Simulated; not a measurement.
Theory: DFT PBE, scalar-relativistic, plane waves, PAW. All cells share a 420 eV cutoff and Γ-centred k meshes spaced about 0.3 Å⁻¹ or finer (0.25 for metals, 2π included). No spin polarisation.

These are static total energies at zero pressure.

Compare these two cells of Zn5Cd2Te, each relaxed at this level.

A.

Space group P-3m1 (No. 164). a = 3.026 Å, b = 3.026 Å, c = 20.279 Å, α = 90.00°, β = 90.00°, γ = 120.00°
```
atom  site  symmetry       x       y       z
  Zn    2d       3m. 0.6667  0.3333  0.6015
  Zn    1b      -3m. 0.0000  0.0000  0.5000
  Zn    2c       3m. 0.0000  0.0000  0.2982
  Cd    2d       3m. 0.6667  0.3333  0.8244
  Te    1a      -3m. 0.0000  0.0000  0.0000
```

B.

Space group P3 (No. 143). a = 4.487 Å, b = 4.487 Å, c = 10.423 Å, α = 90.00°, β = 90.00°, γ = 120.00°
```json
{"atom": "Zn", "site": "3d", "symmetry": "1", "x": "0.6661", "y": "0.6661", "z": "0.3560"}
{"atom": "Zn", "site": "1a", "symmetry": "3..", "x": "0.0000", "y": "0.0000", "z": "0.7698"}
{"atom": "Zn", "site": "1c", "symmetry": "3..", "x": "0.6667", "y": "0.3333", "z": "0.1271"}
{"atom": "Cd", "site": "1c", "symmetry": "3..", "x": "0.6667", "y": "0.3333", "z": "0.5977"}
{"atom": "Cd", "site": "1b", "symmetry": "3..", "x": "0.3333", "y": "0.6667", "z": "0.7206"}
{"atom": "Te", "site": "1a", "symmetry": "3..", "x": "0.0000", "y": "0.0000", "z": "0.0269"}
```

Question: Which is lower in energy, and by how much?

Answer: B is lower, by 107 meV/atom. A has space group P-3m1 (No. 164), 20.1 Å³/atom and no gap on its mesh; B has space group P3 (No. 143), 22.7 Å³/atom and no gap. Counting Cd or Zn atoms around Te (for each partner element, those within 1.25 times its shortest distance or 1.15 times the sum of covalent radii, where it is the nearest in units of that sum or under 1.3; the shortest distance is added where it exceeds 1.18 times the sum of covalent radii), A has Te 6 from 4.0 Å and B has Te 4. A holds Te–Te nets (shortest 3.03 Å); in B the shortest Te–Te distance is 4.49 Å. Both come from trial cells of a structure search, whose lowest cell (P3, 22.0 Å³/atom) lies 21 meV/atom below the lower of the two.

Spin–orbit coupling, which can matter for Te, is left out. With atoms moved at random, B came back. A had no clear such test and can be a saddle point. Some candidate types were left out of the draw beforehand, so a known form may be missing.

Run times: 3 of the runs behind this (PBE cell relaxation; inputs of 8 atoms) took 2.6 to 9.3 min of wall time each, on one thread of Intel Xeon 6975P-C (Granite Rapids). Launch command: `dft run input.yaml --threads 1 --pin off --max-ram 2560MiB --backend cpu --events-out ev --progress --plain --runs-dir out`. The hosts were shared, so the times are rough. The program was a development build.
